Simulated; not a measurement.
## Relaxation: SiBi

The input file (plane waves):

```yaml
crystal:
  lattice:
    - [8.1104827, -0.01690194, 0.05945981]
    - [-0.00819657, 3.85711288, 0.00682386]
    - [0.04292485, 0.01015842, 5.87466911]
  atoms:
    - { symbol: Si, position: [0.033992, 0.329397, 0.588409] }
    - { symbol: Si, position: [0.440621, 0.745856, 0.099478] }
    - { symbol: Si, position: [0.506695, 0.269537, 0.857567] }
    - { symbol: Si, position: [0.975862, 0.770948, 0.417028] }
    - { symbol: Bi, position: [0.186264, 0.25506, 0.081449] }
    - { symbol: Bi, position: [0.321437, 0.79377, 0.634305] }
    - { symbol: Bi, position: [0.694581, 0.295905, 0.357332] }
    - { symbol: Bi, position: [0.810393, 0.788492, 0.875792] }
kpoints:
  mp_grid: { grid: [3, 5, 3], shift: [0.0, 0.0, 0.5] }
magnetization:
  spin_polarized: false
scf:
  occupations: { method: fermi_dirac }
  lower_state_search: "off"
hamiltonian:
  pseudopotentials: { kind: paw }
  xc: r2scan
basis:
  ecutwfc: 500
  fft_grid_basis: typed
relax:
  max_steps: 60
  cell: { p_target: 20.0 }
output:
  forces: true
  stress: true
  eigenvalues: true
  populations: true
  elf: true
  write_potential: true
  volumetric_format: npy
  dos:
    e_range: [-12, 8]
    de: 0.05
    projected: { site_lists: { Bi: [Bi], Si: [Si] } }
  write_density: true
  bader: false
checkpoint:
  read: saved_state
```

Run with:

```bash
dft run input.yaml --threads 2 --pin off --max-ram 2560MiB --backend cpu --events-out ev --progress --plain --runs-dir out
```

Origin of the cell: a known structure type with other elements, at an estimated volume, so it need not be a known compound.

The smearing width isn't typed, so it takes its default of 0.1 eV.

The saved state is a converged single point of the same cell.

Output (shortened):

```
Pseudopotentials: kind: paw
Pseudopotential: Si, paw, valence charge 4, recommended cutoff 500 eV (meta_gga), Si.paw
Pseudopotential: Bi, paw, valence charge 15, recommended cutoff 500 eV (meta_gga), Bi.paw
Functional definition: r2SCAN
  exchange = r2scan_x(k0 = k0, k1 = k1, a1 = a1)
  correlation = r2scan_c
Crystal: 8 atoms, lattice volume = 183.766 Å³
Basis set: ecut = 500 eV, 4663 PW (Γ), exchange–correlation on 240×120×180 points (64 copies of the dense FFT grid, shifted against one another)
Bands: 46, of which v1, the nominal top of the filled ones, is band 38 counted from 1 (37 counted from 0)
Symmetry: 1 space group operations
Space group: P1 (ITA 1), of the structure as read, at distance tolerance 5.7e-5 Å
[… 8 lines left out …]
Initial density: read from a saved state, or passed on in memory by an earlier SCF of this step, an earlier step, the calling program or the single point that the run made first
Functional: x = r2scan, c = r2scan; τ floored in thin density (d = 2e-4 eV/Å³)
SCF iter   1: F=-52194.630427 eV  HF=-52194.628706 eV  Δρ=4.20e-4  dr2=2.01e-4  dr2_τ=1.79e-4
SCF iter   2: F=-52194.630513 eV  HF=-52194.630379 eV  Δρ=2.28e-4  dr2=7.62e-5  dr2_τ=6.82e-6
SCF iter   3: F=-52194.630480 eV  HF=-52194.630475 eV  Δρ=4.39e-5  dr2=6.03e-6  dr2_τ=1.21e-7
SCF iter   4: F=-52194.630481 eV  HF=-52194.630481 eV  Δρ=1.50e-5  dr2=4.02e-7  dr2_τ=2.56e-8
SCF iter   5: F=-52194.630481 eV  HF=-52194.630481 eV  Δρ=4.01e-6  dr2=4.18e-8  dr2_τ=4.45e-10
relax step   1: F+E_penalty+E_count = -52194.630481 eV  Δ(F+E_penalty+E_count) = +0.000e0 eV  max|allowed force component| = 3.890e0 eV/Å  Δτ_max = 0.0000 Å  P = +7.701 GPa  Ω = 183.766 Å³  ( […]
relax step   2: F+E_penalty+E_count = -52194.338888 eV  Δ(F+E_penalty+E_count) = +2.916e-1 eV  max|allowed force component| = 1.289e0 eV/Å  Δτ_max = 0.1608 Å  P = +18.230 GPa  Ω = 160.559 Å³ […]
relax step   3: F+E_penalty+E_count = -52194.633907 eV  Δ(F+E_penalty+E_count) = -2.950e-1 eV  max|allowed force component| = 3.402e-1 eV/Å  Δτ_max = 0.2000 Å  P = +19.739 GPa  Ω = 157.241 Å³ […]
relax step   4: F+E_penalty+E_count = -52194.467103 eV  Δ(F+E_penalty+E_count) = +1.668e-1 eV  max|allowed force component| = 3.978e-1 eV/Å  Δτ_max = 0.0523 Å  P = +21.006 GPa  Ω = 155.802 Å³ […]
relax step   5: F+E_penalty+E_count = -52194.744609 eV  Δ(F+E_penalty+E_count) = -2.775e-1 eV  max|allowed force component| = 1.791e-1 eV/Å  Δτ_max = 0.0330 Å  P = +19.679 GPa  Ω = 157.174 Å³ […]
relax step   6: F+E_penalty+E_count = -52194.687487 eV  Δ(F+E_penalty+E_count) = +5.712e-2 eV  max|allowed force component| = 1.001e-1 eV/Å  Δτ_max = 0.1023 Å  P = +19.899 GPa  Ω = 156.558 Å³ […]
relax step   7: F+E_penalty+E_count = -52194.700142 eV  Δ(F+E_penalty+E_count) = -1.265e-2 eV  max|allowed force component| = 2.390e-2 eV/Å  Δτ_max = 0.0248 Å  P = +19.917 GPa  Ω = 156.551 Å³ […]
relax step   8: F+E_penalty+E_count = -52194.684500 eV  Δ(F+E_penalty+E_count) = +1.564e-2 eV  max|allowed force component| = 9.619e-3 eV/Å  Δτ_max = 0.0186 Å  P = +20.020 GPa  Ω = 156.420 Å³ […]
relax step   9: F+E_penalty+E_count = -52194.686504 eV  Δ(F+E_penalty+E_count) = -2.004e-3 eV  max|allowed force component| = 2.313e-2 eV/Å  Δτ_max = 0.0072 Å  P = +20.009 GPa  Ω = 156.437 Å³ […]
relax step  10: F+E_penalty+E_count = -52194.688625 eV  Δ(F+E_penalty+E_count) = -4.125e-3 eV  max|allowed force component| = 3.545e-3 eV/Å  Δτ_max = 0.0035 Å  P = +19.987 GPa  Ω = 156.453 Å³ […]
relax step  11: F+E_penalty+E_count = -52194.685539 eV  Δ(F+E_penalty+E_count) = +3.086e-3 eV  max|allowed force component| = 3.476e-3 eV/Å  Δτ_max = 0.0000 Å  P = +19.977 GPa  Ω = 156.453 Å³  stress off target by 3.57e-2 GPa […]
SCF 11 converged in 6 iterations: F = -52194.685539 eV  dr2 = 2.17e-12
basis re-selected at this cell: Δ(F+E_penalty+E_count) = +3.086e-3 eV, ΔP = -0.010 GPa vs the last step (what re-selecting the basis moved, of the pressure what is left beyond the Pulay corre […]
SCF converged after 6 iterations
Free energy (F): -52194.685539 eV
Harris-Foulkes:  -52194.685539 eV  (|F-HF|=7.28e-12)
Internal energy: -52194.622549 eV  (E = F + TS)
E sigma→0 (E₀):  -52194.654044 eV
Entropy (-TS):   -0.062990 eV (-7.874 meV/atom)
Fermi energy:    13.959077 eV
--- Per-component energies (eV) ---
  E_band       = -125.909921
  E_kinetic    = 1391.675684
  E_local      = -5542.199248  (includes V_loc(G=0)·N_el)
  E_nonlocal   = 2350.236980
  E_hartree    = 1828.565869
  E_xc         = -781.456031
  E_vxc        = -842.917695  (∫ρ·V_xc dr)
  E_paw        = -44832.295840  (= ΣΔE_a)
  E_vpaw       = -1191.911967  (= ΣTr[D̂ρ^β])
  E_aug_tail   = -0.000996  (compensation charges beyond the density's cutoff)
  E_vtau       = 52.075615  (kinetic-family band-sum trace: ∫τ·v_τ [+ j·A + Jᵃ·Aᵃ] dr)
  E_ewald      = -6612.345424
  E_core_change = 3.196457  (= ΣΔE_core)
  E_smearing   = -0.062990  (= −TS)
  Σ components = -52194.685539   (vs F -52194.685539, Δ=0.00e0)
--- Forces (eV/Å), atoms counted from 1 ---
  atom   1  Si    -0.002989     0.000110     0.000980
  atom   2  Si     0.003476     0.000403     0.003028
  atom   3  Si    -0.003074    -0.000283    -0.001110
  atom   4  Si     0.002843    -0.000430    -0.003431
  atom   5  Bi     0.002371    -0.000210    -0.002258
  atom   6  Bi    -0.002604    -0.000212    -0.001097
  atom   7  Bi     0.002249     0.000013     0.002452
  atom   8  Bi    -0.002272     0.000613     0.001436
  max |Σ_I F_I| component: 3.22e-6 eV/Å
--- Stress (GPa, compression-positive) ---
       19.987735       0.000174      -0.000795
        0.000174      19.968698      -0.007046
       -0.000795      -0.007046      19.975747
  P = ⅓ Tr σ = 19.9774 GPa (199.774 kbar)
--- Relaxed structure (10 steps of the walk, 9 accepted, 1 SCFs on fresh bases) ---
  F+E_penalty+E_count = -52194.685539 eV   max|allowed force component| = 3.476e-3 eV/Å   (the final SCF, on the basis selected at the relaxed cell)
  cell:  # Å, volume = 156.4526 Å³
    - [7.997718, 0.001018, -0.000330]
    - [-0.000440, 3.440940, 0.001667]
    - [0.000414, 0.001539, 5.685121]
  atoms:
    - { symbol: Si, position: [0.047908, 0.281022, 0.612301] }
    - { symbol: Si, position: [0.444572, 0.780978, 0.110021] }
    - { symbol: Si, position: [0.547870, 0.281233, 0.865579] }
    - { symbol: Si, position: [0.944626, 0.781280, 0.367863] }
    - { symbol: Bi, position: [0.163743, 0.281245, 0.088373] }
    - { symbol: Bi, position: [0.328691, 0.781265, 0.587293] }
    - { symbol: Bi, position: [0.663785, 0.281003, 0.389420] }
    - { symbol: Bi, position: [0.828650, 0.780940, 0.890511] }
--- Löwdin populations: 8 sites ---
  site symbol       q [e]
     0     Si      4.1044
     1     Si      4.1049
     2     Si      4.1045
     3     Si      4.1049
     4     Bi     14.7392
     5     Bi     14.7388
     6     Bi     14.7393
     7     Bi     14.7388
  spilling = 0.008225 (of n_electrons = 76.000000)
```

The starting structure.

Space group P1 (No. 1); the run's cell has a = 8.111 Å, b = 3.857 Å, c = 5.875 Å, α = 89.80°, β = 89.16°, γ = 90.24°. Shortest distances: Si–Si 2.04 Å, Bi–Si 2.72 Å, Bi–Bi 3.35 Å.

The relaxed structure.

Space group Pmc2_1 (No. 26); the run's cell has a = 7.998 Å, b = 3.441 Å, c = 5.685 Å, α = 89.96°, β = 90.00°, γ = 90.00°. Shortest distances: Si–Si 2.36 Å, Bi–Si 2.83 Å, Bi–Bi 3.38 Å.

```
Enthalpy lowered by     : 433.1 meV/atom
Volume change           : -14.86 %
Final pressure          : 19.98 GPa
Relaxation steps listed : 11
```

Caveats: no spin-orbit coupling, though heavy elements are present; the k mesh is coarse if the cell is a metal.

Time: 2.2 min on 2 threads of Intel(R) Xeon(R) 6975P-C (Granite Rapids), with other jobs on the host, peak memory 0.8 GiB, from a saved density.
